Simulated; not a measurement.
Consider a crystal of Lu3AlAs4 in space group P4/mmm (No. 123), with Lu on 2h and 1b; Al on 1a; As on 2g, 1c and 1d. The cell of Lu3AlAs4 is invented: species swapped into a database cell of CaCd3O4, with Al on the Ca sites, Lu on the Cd sites and As on the O sites.

The calculation used DFT PBE, scalar-relativistic, plane waves, PAW. Cutoff 420 eV, Γ-centred mesh, Gaussian smearing, no spin polarisation.

The zero of energy is the elements' standard structures at the same level; no fitted shifts are applied.

Problem. Which cell and coordinates does it relax to?

Solution.

Space group P4/mmm (No. 123). a = 3.976 Å, b = 3.976 Å, c = 11.297 Å, α = 90.00°, β = 90.00°, γ = 90.00°
```tsv
atom	site	symmetry	x	y	z
Lu	2h	4mm	0.5000	0.5000	0.7515
Lu	1b	4/mmm	0.0000	0.0000	0.5000
Al	1a	4/mmm	0.0000	0.0000	0.0000
As	2g	4mm	0.0000	0.0000	0.2423
As	1c	4/mmm	0.5000	0.5000	0.0000
As	1d	4/mmm	0.5000	0.5000	0.5000
```

Lu on a site of symmetry 4mm has 6 As at 2.81–2.84 Å; Lu on a site of symmetry 4/mmm is surrounded by 6 As at 2.81–2.91 Å; Al is surrounded by 6 As at 2.74–2.81 Å; As on a site of symmetry 4mm is surrounded by 1 Al at 2.74 Å and 5 Lu at 2.81–2.91 Å; 2 more sites not described. Another local minimum with the same sites may exist.

Problem. And its energy and gap?

Solution. The formation energy is −1.05 eV/atom and the gap on the 8×8×4 mesh of the 8-atom cell is 0 eV (a metal). A negative formation energy is needed for stability but isn't enough: competing phases decide.

The last run used Gaussian smearing of 0.10 eV. The reference form of As is held partly by dispersion forces, which this level lacks. A later test with randomly moved atoms led to a structure 5 meV/atom lower, so this end is a saddle point or a shallow minimum.

Time and hardware: of two of the runs behind this (PBE cell relaxation; inputs of 8 atoms), the shorter took 91 s of wall time and the longer 5.8 min, on one thread of Arm Neoverse V1. Launch command: `dft run input.yaml --threads 1 --pin off --max-ram 2560MiB --backend cpu --events-out ev --progress --plain --runs-dir out`. The hosts were shared, so the times are rough. The program was a development build.
